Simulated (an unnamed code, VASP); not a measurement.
# Si24H8S: VASP beside the unnamed code

Aim: how closely do two programs agree when they are given the same cell, functional and k mesh? Of the first pair: The cell is taken from a series of runs on this material, whose earlier steps may have relaxed, scaled, displaced or heated it; both programs get it as it stands.

Main program and level: unnamed code; plane waves, with VASP 6.6.1 beside it; PBE.

## Step 1: Starting point

The cell holds 33 atoms: 8 H, 1 S and 24 Si. Its edges and angles: a = 7.679 Å, b = 7.679 Å, c = 24.924 Å, α = 90.0°, β = 90.0°, γ = 60.0°. It derives from Si. As first built, before any earlier steps moved the atoms or strained the cell (in the runner's words): kind terminated face; group SH; share_of_top_atoms 0.25; rest H; oxygen_in_back_bonds 0; lower_face H. Vacuum lies along c.

## Step 2: VASP: single point, PBE, pair 1

With cell and atoms fixed, the geometry can't cause a difference; cores, projectors, grids and the points listed under the comparison can.

Lines of VASP's logs that name or quote its potential files are left out.

File INCAR:

```
SYSTEM = Si24H8S
PREC = Accurate
ENCUT = 400
EDIFF = 1E-06
NELM = 120
ISMEAR = -1
SIGMA = 0.02
LREAL = Auto
ALGO = Normal
GGA = PE
NBANDS = 80
LORBIT = 11
LWAVE = .FALSE.
LCHARG = .FALSE.
ISIF = 2
LDIPOL = .TRUE.
IDIPOL = 3
DIPOL = 0.5 0.5 0.489
LVHAR = .TRUE.
LASPH = .TRUE.
GGA_COMPAT = .FALSE.
EFERMI = MIDGAP
NELMDL = -8
KPAR = 4
```

File POSCAR:

```
Si24H8S
1.0
    7.6791796437      0.0000000000      0.0000000000
    3.8395898218      6.6503646517      0.0000000000
    0.0000000000      0.0000000000     24.9237769138
H S Si
8 1 24
Direct
    0.0956560827      0.0804751186      0.7194890831
    0.4981500514      0.9992776121      0.6838175509
    0.0000843032      0.4972181675      0.6839060261
    0.5006386351      0.4993100613      0.6843206081
    0.0000000000      0.0000000000      0.2808563090
    0.5000000000      0.0000000000      0.2808563090
    0.0000000000      0.5000000000      0.2808563090
    0.5000000000      0.5000000000      0.2808563090
    0.9889829805      0.9861838489      0.7105873502
    0.9998848535      0.9988525757      0.6235180346
    0.4990162576      0.9993005358      0.6234577750
    0.0000662501      0.4982944532      0.6235581939
    0.5000064838      0.4988179165      0.6240862431
    0.8323541313      0.3328225607      0.5923812009
    0.3333861759      0.3328114667      0.5926099916
    0.8327945985      0.8319441051      0.5926222914
    0.3337374727      0.8312232712      0.5923564407
    0.8333776423      0.3335103134      0.4975907828
    0.3334095046      0.3331227711      0.4978062532
    0.8335913886      0.8336718107      0.4977091056
    0.3332888425      0.8334303517      0.4975572717
    0.1666592509      0.1667794953      0.4655768340
    0.6665844708      0.1669871442      0.4656135666
    0.1669468946      0.6664131074      0.4656285020
    0.6668084400      0.6668853787      0.4655714323
    0.1666666670      0.1666666670      0.3708809070
    0.6666666670      0.1666666670      0.3708809070
    0.1666666670      0.6666666670      0.3708809070
    0.6666666670      0.6666666670      0.3708809070
    0.0000000000      0.0000000000      0.3394349110
    0.5000000000      0.0000000000      0.3394349110
    0.0000000000      0.5000000000      0.3394349110
    0.5000000000      0.5000000000      0.3394349110
```

File KPOINTS:

```
Automatic mesh
0
Gamma
3 3 1
0 0 0
```

PAW data sets: H, S and Si (PBE family, release 64).

Launch:

```sh
> mpirun -np 4 vasp_std
```

Numbers of over 12 decimals in the logs are rounded to 6 here.

Output:

```text
[banner, memory and clock lines left out]
running    4 mpi-ranks, on    1 nodes
[...]
LDA part: xc-table for (Slater+PW92), standard interpolation
 POSCAR, INCAR and KPOINTS ok, starting setup
[...]
entering main loop
       N       E                     dE             d eps       ncg     rms          rms(c)
DAV:   1     0.452518086725E+03    0.45252E+03   -0.31921E+04   808   0.833E+02
DAV:   2    -0.113088920368E+03   -0.56561E+03   -0.54316E+03  1072   0.174E+02
DAV:   3    -0.163790878673E+03   -0.50702E+02   -0.49994E+02   936   0.515E+01
DAV:   4    -0.165763097460E+03   -0.19722E+01   -0.19629E+01  1128   0.120E+01
[...]
DAV:  32    -0.161130501800E+03   -0.94431E-05   -0.38036E-07   712   0.115E-03    0.187E-03
DAV:  33    -0.161130503812E+03   -0.20123E-05   -0.99849E-08   720   0.782E-04    0.162E-03
DAV:  34    -0.161130504195E+03   -0.38217E-06   -0.41701E-08   592   0.535E-04
   1 F= -.16113050E+03 E0= -.16113050E+03  d E =-.436856E-12
```

From OUTCAR (step 2):

```text
  Total        5.0889973      5.1556094      3.5681170     -0.0543717      0.0618231     -0.0137157
  in kB        6.4057305      6.4895778      4.4913358     -0.0684399      0.0778192     -0.0172645
  external PRESSURE =       5.7955480 kB  Pullay stress =       0.0000000 kB

 POSITION                                       TOTAL-FORCE (eV/Angst)
 -----------------------------------------------------------------------------------
      1.04355      0.53519     17.93239        -0.035308     -0.015933     -0.008544
      7.66220      6.64556     17.04332         0.001320     -0.001215     -0.000566
      1.90976      3.30668     17.04552        -0.000484      0.004865     -0.002874
      5.76164      3.32059     17.05585        -0.000643      0.001941     -0.006227
      0.00000      0.00000      7.00000        -0.000085     -0.000183     -0.769888
      3.83959      0.00000      7.00000        -0.000398      0.001148     -0.770714
      1.91979      3.32518      7.00000         0.000396     -0.001257     -0.770891
      5.75938      3.32518      7.00000         0.000923      0.000262     -0.769699
     11.38112      6.55848     17.71052         0.036855      0.021556     -0.024733
     11.51348      6.64273     15.54042         0.000792     -0.004295      0.025637
      7.66894      6.64571     15.53892        -0.003530      0.003265      0.000430
      1.91376      3.31384     15.54143         0.001110     -0.003349     -0.001271
      5.75490      3.31732     15.55459        -0.002396      0.002696     -0.010270
      7.66970      2.21339     14.76438         0.001615     -0.001951      0.006418
[...]
-----------------------------------------------------------------------------------
    total drift:                                0.001272     -0.001071     -0.000930

  FREE ENERGIE OF THE ION-ELECTRON SYSTEM (eV)
  ---------------------------------------------------
  free  energy   TOTEN  =      -161.1305041946 eV

  energy  without entropy=     -161.1305041946  energy(sigma->0) =     -161.13050419

[... 3 further parts left out ...]
[key lines of the parts left out:]
E-fermi :  -0.0269
```

## Step 3: unnamed code: single point, PBE, pair 1

The unnamed code runs on its PAW soft_1 files.

The same cell, functional, mesh and smearing now go to the unnamed code, which takes its cutoff from its data sets.

File input.yaml:

```yaml
crystal:
  lattice:
    - [7.6791796437, 0.0, 0.0]
    - [3.8395898218, 6.6503646517, 0.0]
    - [0.0, 0.0, 24.9237769138]
  atoms:
    - { symbol: H, position: [0.0956560827, 0.0804751186, 0.7194890831] }
    - { symbol: S, position: [-0.0110170195, -0.0138161511, 0.7105873502] }
    - { symbol: H, position: [0.4981500514, -0.0007223879, 0.6838175509] }
    - { symbol: H, position: [8.43032e-05, 0.4972181675, 0.6839060261] }
    - { symbol: H, position: [0.5006386351, 0.4993100613, 0.6843206081] }
    - { symbol: Si, position: [-0.0001151465, -0.0011474243, 0.6235180346] }
    - { symbol: Si, position: [0.4990162576, -0.0006994642, 0.623457775] }
    - { symbol: Si, position: [6.62501e-05, 0.4982944532, 0.6235581939] }
    - { symbol: Si, position: [0.5000064838, 0.4988179165, 0.6240862431] }
    - { symbol: Si, position: [0.8323541313, 0.3328225607, 0.5923812009] }
    - { symbol: Si, position: [0.3333861759, 0.3328114667, 0.5926099916] }
    - { symbol: Si, position: [0.8327945985, 0.8319441051, 0.5926222914] }
    - { symbol: Si, position: [0.3337374727, 0.8312232712, 0.5923564407] }
    - { symbol: Si, position: [0.8333776423, 0.3335103134, 0.4975907828] }
    - { symbol: Si, position: [0.3334095046, 0.3331227711, 0.4978062532] }
    - { symbol: Si, position: [0.8335913886, 0.8336718107, 0.4977091056] }
    - { symbol: Si, position: [0.3332888425, 0.8334303517, 0.4975572717] }
    - { symbol: Si, position: [0.1666592509, 0.1667794953, 0.465576834] }
    - { symbol: Si, position: [0.6665844708, 0.1669871442, 0.4656135666] }
    - { symbol: Si, position: [0.1669468946, 0.6664131074, 0.465628502] }
    - { symbol: Si, position: [0.66680844, 0.6668853787, 0.4655714323] }
    - { symbol: Si, position: [0.166666667, 0.166666667, 0.370880907] }
    - { symbol: Si, position: [0.666666667, 0.166666667, 0.370880907] }
    - { symbol: Si, position: [0.166666667, 0.666666667, 0.370880907] }
    - { symbol: Si, position: [0.666666667, 0.666666667, 0.370880907] }
    - { symbol: Si, position: [0.0, 0.0, 0.339434911] }
    - { symbol: Si, position: [0.5, 0.0, 0.339434911] }
    - { symbol: Si, position: [0.0, 0.5, 0.339434911] }
    - { symbol: Si, position: [0.5, 0.5, 0.339434911] }
    - { symbol: H, position: [0.0, 0.0, 0.280856309] }
    - { symbol: H, position: [0.5, 0.0, 0.280856309] }
    - { symbol: H, position: [0.0, 0.5, 0.280856309] }
    - { symbol: H, position: [0.5, 0.5, 0.280856309] }
kpoints:
  mp_grid: { grid: [3, 3, 1] }
scf:
  occupations: { method: fermi_dirac, width: 0.02 }
  n_extra_bands: 37
hamiltonian:
  xc: pbe
  pseudopotentials: { kind: paw, paw: { folder: soft_1 } }
output:
  forces: true
  write_potential: true
  volumetric_format: []
  dos:
    projected:
      site_lists:
        adsorbate: [1, 0, 2, 3, 4]
        layer_1: [5, 6, 7, 8]
        layer_2: [9, 10, 11, 12]
        layer_3: [13, 14, 15, 16]
        middle: [17, 18, 19, 20]
        other_layers: [21, 22, 23, 24, 25, 26, 27, 28, 29, 30, 31, 32]
    de: 0.05
    e_range: [-30, 12]
    method: { smearing: { sigma: 0.12, scheme: gaussian } }
  eigenstates:
    kpoints:
      - [0.33333333, -0.33333333, 0.0]
      - [0.25, -0.375, 0.0]
      - [0.16666667, -0.41666667, 0.0]
      - [0.08333333, -0.45833333, 0.0]
      - [0.0, 0.5, 0.0]
      - [-0.08333333, 0.45833333, 0.0]
      - [-0.16666667, 0.41666667, 0.0]
      - [-0.25, 0.375, 0.0]
      - [-0.33333333, 0.33333333, 0.0]
      - [-0.41666667, 0.29166667, 0.0]
      - [0.5, 0.25, 0.0]
      - [0.41666667, 0.20833333, 0.0]
      - [0.33333333, 0.16666667, 0.0]
      - [0.25, 0.125, 0.0]
      - [0.16666667, 0.08333333, 0.0]
      - [0.08333333, 0.04166667, 0.0]
      - [0.0, 0.0, 0.0]
      - [0.07142857, 0.0, 0.0]
      - [0.14285714, 0.0, 0.0]
      - [0.21428571, 0.0, 0.0]
      - [0.28571429, 0.0, 0.0]
      - [0.35714286, 0.0, 0.0]
      - [0.42857143, 0.0, 0.0]
      - [0.5, 0.0, 0.0]
      - [-0.42857143, 0.0, 0.0]
      - [-0.35714286, 0.0, 0.0]
      - [-0.28571429, 0.0, 0.0]
      - [-0.21428571, 0.0, 0.0]
      - [-0.14285714, 0.0, 0.0]
      - [-0.07142857, 0.0, 0.0]
      - [0.04166667, 0.08333333, 0.0]
      - [0.08333333, 0.16666667, 0.0]
      - [0.125, 0.25, 0.0]
      - [0.16666667, 0.33333333, 0.0]
      - [0.20833333, 0.41666667, 0.0]
      - [0.25, 0.5, 0.0]
      - [0.29166667, -0.41666667, 0.0]
    e_range: [-8.0, 6.0]
    unfold:
      supercell_matrix: [[2, 0, 0], [0, 2, 0], [0, 0, 1]]
      layers:
        axis: 3
        edges: [0.120367, 0.393357, 0.393457, 0.607968, 0.608068, 0.879976]
efield:
  axis: 3
  dipole_correction: true
```

Launch:

```sh
> dft run input.yaml --threads 4 --pin off --max-ram 11264MiB --backend cpu --events-out ev --progress --plain --runs-dir out
```

Output:

```text
scf.n_extra_bands = 37 over 55 filled bands (N_el = 110.0): the run solves 92 bands
Engine: dft, x86_64-unknown-linux-gnu
Pseudopotentials: kind: paw
Pseudopotential: H, paw, valence charge 1, recommended cutoff 420 eV (normal), soft_1/H.paw
Pseudopotential: S, paw, valence charge 6, recommended cutoff 420 eV (normal), soft_1/S.paw
Pseudopotential: Si, paw, valence charge 4, recommended cutoff 420 eV (normal), soft_1/Si.paw
Functional definition: PBE
  parameter kappa = 0.804
  parameter beta = 0.066725
  exchange = pbe_x(kappa = kappa, mu = beta*pi^2/3)
  correlation = pbe_c(beta = beta)
Crystal: 33 atoms, lattice volume = 1272.841 Å³
Basis set: ecut = 420 eV, 24809 PW (Γ), exchange–correlation on 108×108×360 points (8 copies of the dense FFT grid, shifted against one another)
Bands: 92, of which v1, the nominal top of the filled ones, is band 55 counted from 1 (54 counted from 0)
Symmetry: 1 space group operations
Space group: P1 (ITA 1), of the structure as read, at distance tolerance 1.1e-4 Å
k-points: 5 of 9 (time reversal used)
Non-local potential: H, projectors of the file, l = 0: 2, l = 1: 1
Non-local potential: S, projectors of the file, l = 0: 2, l = 1: 2, l = 2: 1
Non-local potential: Si, projectors of the file, l = 0: 2, l = 1: 2, l = 2: 1
PAW form: soft (Blöchl's): semilocal exchange-correlation on the pseudo side does not see the compensation charge
PAW one-centre angular grid: H, 110 points (default); XC on 64 Gauss nodes
PAW one-centre angular grid: S, 110 points (default); XC on 64 Gauss nodes
PAW one-centre angular grid: Si, 110 points (default); XC on 64 Gauss nodes
Initial density: superposition of atomic densities (neutral atoms: chi_scale 0, normalization atom)
Initial wavefunctions: pseudopotential atomic-orbital guess
Functional: x = pbe(κ = 0.804, μ = 0.219515), c = pbe(β = 0.066725)
SCF iter   1: F=—  HF=-16292.929050 eV  |F-HF|=—  |Δ(HF+E_count)|=         —  Δρ=3.80e-2  dr2=1.64e1  ethr=3.10e-3  p=0.000 e·Å  D=1.59e-7 V/Å  ΔV_dip=-0.00 eV  dr2_dipole=2.14e-3  V_vac-E_F(+/−)=6.28/6.28 eV  ⟨swp⟩=9.0  Hψ=2896  notcnv=0  defer=79
efield: sawtooth ramp at fractional position 0.9502 (placed from the atoms, in the widest stretch of the axis that holds none; the zero of the levels goes with the place), width 0.1000; the density the first Hamiltonian is built on has a dipole p = 0.000 e·Å; the dipole correction subtracts the counter field D = 1.59e-7 V/Å, which shifts the + side's vacuum level by -0.00 eV against the − side's; the planar-averaged density in the ramp window peaks in size at 1.4e-6 e/Å³
preconditioner: auto → Resta (q_TF=auto, 1.814 Å⁻¹)  ε∞=2.5  [insulator: Δε(μ)=1.418 eV  Ē_g=8.846 eV  σ=0.020 eV  W_gap=1.00  n_scr=134 (ndim 8)  ℏωp=10.9 eV  f_vac=0.477  D(μ)=0.00/eV (n_scr^D=0)  ε∞_Penn≈2.5  vacuum switching on, ρ_ref=5.7e-3 e/Å³]
SCF iter   2: F=—  HF=-16289.336499 eV  |F-HF|=—  |Δ(HF+E_count)|=    3.59e0  Δρ=1.87e-2  dr2=4.30e0  ethr=3.10e-3  p=0.031 e·Å  D=4.35e-3 V/Å  ΔV_dip=-0.11 eV  dr2_dipole=3.54e-3  V_vac-E_F(+/−)=5.48/5.59 eV  ⟨swp⟩=3.0  Hψ=745  notcnv=0  defer=157
SCF iter   3: F=—  HF=-16288.307701 eV  |F-HF|=—  |Δ(HF+E_count)|=    1.03e0  Δρ=2.43e-3  dr2=5.17e-1  ethr=3.10e-3  p=-0.136 e·Å  D=-1.93e-2 V/Å  ΔV_dip=0.48 eV  dr2_dipole=4.59e-2  V_vac-E_F(+/−)=4.33/3.85 eV  ⟨swp⟩=3.2  Hψ=550  notcnv=0  defer=157
SCF iter   4: F=—  HF=-16288.245299 eV  |F-HF|=—  |Δ(HF+E_count)|=   6.24e-2  Δρ=1.28e-3  dr2=4.19e-2  ethr=4.70e-4  p=-0.012 e·Å  D=-1.64e-3 V/Å  ΔV_dip=0.04 eV  dr2_dipole=1.40e-2  V_vac-E_F(+/−)=4.37/4.33 eV  ⟨swp⟩=3.2  Hψ=607  notcnv=0  defer=146
SCF iter   5: F=—  HF=-16288.257550 eV  |F-HF|=—  |Δ(HF+E_count)|=   1.23e-2  Δρ=6.11e-4  dr2=3.79e-2  ethr=3.81e-5  p=-0.115 e·Å  D=-1.63e-2 V/Å  ΔV_dip=0.41 eV  dr2_dipole=1.47e-2  V_vac-E_F(+/−)=4.53/4.12 eV  ⟨swp⟩=4.6  Hψ=605  notcnv=0  defer=146
SCF iter   6: F=—  HF=-16288.253801 eV  |F-HF|=—  |Δ(HF+E_count)|=   3.75e-3  Δρ=2.15e-4  dr2=8.79e-4  ethr=3.45e-5  p=-0.074 e·Å  D=-1.05e-2 V/Å  ΔV_dip=0.26 eV  dr2_dipole=5.27e-5  V_vac-E_F(+/−)=4.40/4.14 eV  ⟨swp⟩=3.6  Hψ=519  notcnv=0  defer=146
SCF iter   7: F=—  HF=-16288.254303 eV  |F-HF|=—  |Δ(HF+E_count)|=   5.02e-4  Δρ=7.25e-5  dr2=9.99e-5  ethr=7.99e-7  p=-0.072 e·Å  D=-1.03e-2 V/Å  ΔV_dip=0.26 eV  dr2_dipole=3.34e-6  V_vac-E_F(+/−)=4.38/4.13 eV  ⟨swp⟩=2.0  Hψ=625  notcnv=0  defer=146
SCF iter   8: F=—  HF=-16288.254156 eV  |F-HF|=—  |Δ(HF+E_count)|=   1.47e-4  Δρ=2.14e-5  dr2=6.49e-6  ethr=9.08e-8  p=-0.072 e·Å  D=-1.02e-2 V/Å  ΔV_dip=0.25 eV  dr2_dipole=7.20e-10  V_vac-E_F(+/−)=4.38/4.12 eV  ⟨swp⟩=2.0  Hψ=679  notcnv=0  defer=146
SCF iter   9: F=—  HF=-16288.254160 eV  |F-HF|=—  |Δ(HF+E_count)|=   4.02e-6  Δρ=5.52e-6  dr2=5.46e-7  ethr=5.90e-9  p=-0.072 e·Å  D=-1.02e-2 V/Å  ΔV_dip=0.26 eV  dr2_dipole=9.66e-9  V_vac-E_F(+/−)=4.38/4.12 eV  ⟨swp⟩=2.0  Hψ=585  notcnv=0  defer=146
[...]
WARN: The output density's exchange-correlation potential varies sharply where the density is thin. Do not read a vacuum level from v_tot or v_xc, or from such a field of the output density. On a cell that repeats whose density bears no net charge and no dipole along the vacuum's axis use v_es (v_loc + v_h of the components); under efield.dipole_correction with no amplitude use v_es + v_field, which holds any externa [...]
SCF converged after 11 iterations
Free energy (F): -16288.254161 eV
Harris-Foulkes:  -16288.254161 eV  (|F-HF|=5.88e-9)
Internal energy: -16288.254161 eV  (E = F + TS)
E sigma→0 (E₀):  -16288.254161 eV
Fermi energy:    0.148046 eV
Dipole field:    D = -0.010227 V/Å  (p = -0.071941 e·Å, saw-weighted, corrected)
Work function:   Φ+ = 4.3777 eV   Φ− = 4.1228 eV
Levels:          The Fermi level and band energies are counted from a zero that moves with the ramp; work functions are not
--- Per-component energies (eV) ---
  E_band       = -597.089417
  E_kinetic    = 1186.006213
  E_local      = -29591.923143  (includes V_loc(G=0)·N_el)
  E_nonlocal   = 587.033716
  E_hartree    = 14295.768592
  E_xc         = -1510.856436
  E_vxc        = -1314.429709  (∫ρ·V_xc dr)
  E_paw        = -12892.300886  (= ΣΔE_a)
  E_vpaw       = -55.149301  (= ΣTr[D̂ρ^β])
  E_aug_tail   = -0.007003  (compensation charges beyond the density's cutoff)
  E_efield     = 0.000368  (sawtooth field / dipole correction)
  E_vefield    = -0.158550  (∫n·V_field dr)
  E_ewald      = 11638.024417
  E_smearing   = -0.000000  (= −TS)
  E_closure    = 0.000000  (closes the sum)
  Σ components = -16288.254161   (vs F -16288.254161, Δ=0.00e0)
--- Forces (eV/Å), atoms counted from 1 ---
  atom   1  H     -0.00158830     0.00177047    -0.00126226
  atom   2  S      0.00102133     0.00200810    -0.00646004
  atom   3  H      0.00150750    -0.00120839     0.00121653
  atom   4  H     -0.00036620     0.00490949    -0.00121582
  atom   5  H     -0.00052615     0.00180443    -0.00530785
  atom   6  Si     0.00316865    -0.00338918     0.00077064
  atom   7  Si    -0.00421747     0.00370165     0.00022199
  atom   8  Si     0.00142668    -0.00402491    -0.00132773
  atom   9  Si    -0.00275887     0.00245770    -0.00756164
  atom  10  Si     0.00208512    -0.00204564     0.00658385
  atom  11  Si    -0.00243848    -0.00591165    -0.00141635
  atom  12  Si     0.00080696     0.00561600     0.00896207
  atom  13  Si     0.00051459     0.00826042     0.00557380
  atom  14  Si    -0.00198854    -0.00452797    -0.00216601
  atom  15  Si     0.00283661     0.00782021     0.00198475
  atom  16  Si    -0.00561907    -0.00985306     0.00106578
  atom  17  Si     0.00396978    -0.00866096     0.00012368
  atom  18  Si    -0.00007825    -0.00204942     0.00626972
  atom  19  Si    -0.00042344    -0.00094657    -0.00073440
  atom  20  Si    -0.00027089    -0.00033301    -0.00521673
  atom  21  Si    -0.00010132     0.00615526     0.00269837
  atom  22  Si     0.00244530     0.00107946    -0.07847806
  atom  23  Si    -0.00350702    -0.00470832    -0.07242575
  atom  24  Si    -0.00642452    -0.00287717    -0.06906658
  atom  25  Si     0.01017187     0.00462084    -0.08142027
  atom  26  Si     0.00049363     0.00035345     0.85165569
  atom  27  Si     0.00026020    -0.00232497     0.84468861
  atom  28  Si    -0.00111769     0.00199667     0.84356836
  atom  29  Si    -0.00029933     0.00044563     0.85273016
  atom  30  H     -0.00005865    -0.00022250    -0.77312423
  atom  31  H     -0.00034987     0.00110708    -0.77394162
  atom  32  H      0.00043349    -0.00127291    -0.77411752
  atom  33  H      0.00099741     0.00025196    -0.77290635
  max |Σ_I F_I| component: 3.52e-5 eV/Å
--- Band table (eV; the first three rows and the last of 5) ---
  k-point 0: bands = [... 51 lower, -0.8650, -0.8306, -0.4189, -0.4012, 0.7078, 0.7148, 0.7154, 1.1857, ... 33 higher]
  k-point 1: bands = [... 51 lower, -1.6001, -1.4361, -1.3419, -0.8123, 0.8540, 1.4493, 1.5438, 1.6208, ... 33 higher]
  k-point 2: bands = [... 51 lower, -1.6101, -1.4334, -1.3364, -0.8110, 0.8556, 1.4517, 1.5405, 1.6204, ... 33 higher]
  k-point 4: bands = [... 51 lower, -1.7907, -1.6254, -1.5770, -1.4809, 1.8625, 2.1056, 2.1443, 2.1690, ... 33 higher]
```

Wall time 2.4 min (4 threads of Intel Xeon Platinum 8559C (Emerald Rapids), shared host); peak memory 4.6 GiB.

In the SCF lines HF is the Harris–Foulkes energy and dr2 the Hartree energy of the density residual, in eV; the loop may stop once dr2 is under the threshold and the program's other checks hold. Hψ counts applications of the Hamiltonian.

## Step 4: Differences

Known differences besides the potentials themselves: the cutoff is 420 eV in the unnamed code and 400 eV in VASP (PREC = Accurate, projectors in real space). Total energies have different zeros and are not compared.

The two programs side by side:

```csv
quantity,unnamed code,VASP,difference
gap on the k mesh (eV),1.109,1.110,-0.001
```

Forces on 10 of the 33 atoms, those with the largest forces and the largest differences (eV/Å; atoms numbered as in POSCAR):

```csv
atom,"unnamed code x, y, z","VASP x, y, z"
H1,"-0.002, 0.002, -0.001","-0.035, -0.016, -0.009"
H5,"0.000, 0.000, -0.773","0.000, 0.000, -0.770"
H6,"0.000, 0.001, -0.774","0.000, 0.001, -0.771"
H7,"0.000, -0.001, -0.774","0.000, -0.001, -0.771"
S9,"0.001, 0.002, -0.006","0.037, 0.022, -0.025"
Si10,"0.003, -0.003, 0.001","0.001, -0.004, 0.026"
Si30,"0.000, 0.000, 0.852","0.000, 0.000, 0.851"
Si31,"0.000, -0.002, 0.845","0.000, -0.002, 0.844"
Si32,"-0.001, 0.002, 0.844","-0.001, 0.002, 0.843"
Si33,"0.000, 0.000, 0.853","0.000, 0.001, 0.852"
```

The forces differ by 6.5 meV/Å r.m.s., which is 2.8 % of the r.m.s. force of 0.231 eV/Å (both taken over all components). A gap on the mesh is an upper bound, since the band edges may lie between its points. Where the cell holds vacuum, a pressure given here is an average over it and none of the material.

(Continued in part 2 of 2.)

[Lines on the potential files, build, host, timing and source positions are cut from VASP's logs without a mark.]

[Logs are printed without paths, hosts, clocks, repeated set-up lines and the standing remarks that a program may print on its own settings, such as how far it seeks lower states.]

[Hosts, paths, dates, database ids (printed as entryN), source tags and the programs' standing remarks are cut or masked in the printed files.]

[VASP runs that did not converge can be left out without a line of their own.]
